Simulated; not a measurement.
Method: DFT PBE, scalar-relativistic, plane waves, PAW. Settings: cutoff 420 eV, Γ-centred meshes spaced at most about 0.3 Å⁻¹, and about 0.25 Å⁻¹ or finer for metals (2π included), Gaussian smearing. No spin polarisation.

Each guess is relaxed in cell and atoms at zero pressure, on a coarse mesh first where it starts far from rest and then on a converged one. The steps can't lower the symmetry of the start, but it can rise. Energies are static (0 K, no zero-point motion).

Two unrelaxed guesses for As2S:

A.

```cif
data_structure
_symmetry_space_group_name_H-M 'I4/mmm'
_symmetry_Int_Tables_number 139
_cell_length_a 4.5246
_cell_length_b 4.5246
_cell_length_c 6.8339
_cell_angle_alpha 90.000
_cell_angle_beta 90.000
_cell_angle_gamma 90.000
_cell_volume 139.90
loop_
_atom_site_label
_atom_site_type_symbol
_atom_site_symmetry_multiplicity
_atom_site_Wyckoff_symbol
_atom_site_fract_x
_atom_site_fract_y
_atom_site_fract_z
_atom_site_occupancy
As1 As 4 d 0.00000 0.50000 0.25000 1
S1 S 2 a 0.00000 0.00000 0.00000 1
```

B.

```cif
data_structure
_symmetry_space_group_name_H-M 'Fd-3m:1'
_symmetry_Int_Tables_number 227
_cell_length_a 8.6024
_cell_length_b 8.6024
_cell_length_c 8.6024
_cell_angle_alpha 90.000
_cell_angle_beta 90.000
_cell_angle_gamma 90.000
_cell_volume 636.59
loop_
_atom_site_label
_atom_site_type_symbol
_atom_site_symmetry_multiplicity
_atom_site_Wyckoff_symbol
_atom_site_fract_x
_atom_site_fract_y
_atom_site_fract_z
_atom_site_occupancy
As1 As 16 d 0.12500 0.62500 0.12500 1
S1 S 8 a 0.50000 0.00000 0.50000 1
```

Question: Which guess leads to the lower structure, and by how much?

Answer: A ends lower, by 282 meV/atom. A: I4/mmm at 23.3 Å³/atom → I4/mmm at 21.2 Å³/atom; B: Fd-3m at 26.5 Å³/atom → Fd-3m at 19.2 Å³/atom. Counting S atoms around As (those within 1.25 times the shortest such distance or 1.15 times the sum of covalent radii; the shortest distance is added where it is long for a bond), the end of A has As 4 from 2.9 Å and the end of B has As 6 from 3.2 Å. End of A. Conventional cell: a = 3.801 Å, c = 8.789 Å. As has 4 As at 2.69 Å and 4 S at 2.91 Å; around S lie 8 As at 2.91 Å. End of B. Conventional cell: a = 7.729 Å. As has 6 As at 2.73 Å and 6 S at 3.20 Å; S has 12 As at 3.20 Å and 4 S at 3.35 Å (long contacts).

Ends held by symmetry can be saddle points. Neither end is the lowest form computed: that has space group P2_1 (No. 4) and lies 0.40 eV/atom below the better end. Even the lowest of the cells shown lies +0.47 eV/atom against the elements. Some types were kept out of the candidates beforehand, so the set may lack a known form.
